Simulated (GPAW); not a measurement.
Crystal: TiAs.

```
Ti As
1.0
     3.58633    0.00000    0.00000
     0.00000    3.58633    0.00000
     0.00000    0.00000    2.80932
Ti As
1 1
Direct
  0.00000 0.00000 0.00000
  0.50000 0.50000 0.00000
```

The cell was built by a generator and needn't be a form met in nature.

Base run:

```yaml
Program: GPAW 26.7.0
Functional: PBE
Potentials_or_basis: GPAW PAW data sets (gpaw-data 1.2.1)
Cutoff: 600 eV
Basis: pw
k_mesh: 8 × 8 × 9
Occupations: fermi-dirac, width 0.05 eV
Spin: no spin polarisation
```

Its results: pressure 4.9 GPa.

Q: The run is repeated on the same cell with these changes: functional from PBE to SCAN; k mesh from 8 × 8 × 9 to 6 × 6 × 8. What comes out?

A: Pressure 2.4 GPa.

Several settings changed at once, so the effect can't be laid on one alone.

Caveats: the PAW data sets were made with another functional, which shifts forces and pressure a little (some runs).

Not every run made on this cell is shown here.

Wall-clock times with 2 atoms in the input: PBE single point, 31 s; SCAN band structure, 1.9 min. They ran on one thread of Arm Neoverse V1. Each time covers all that its run computed. The hosts were shared with other jobs.
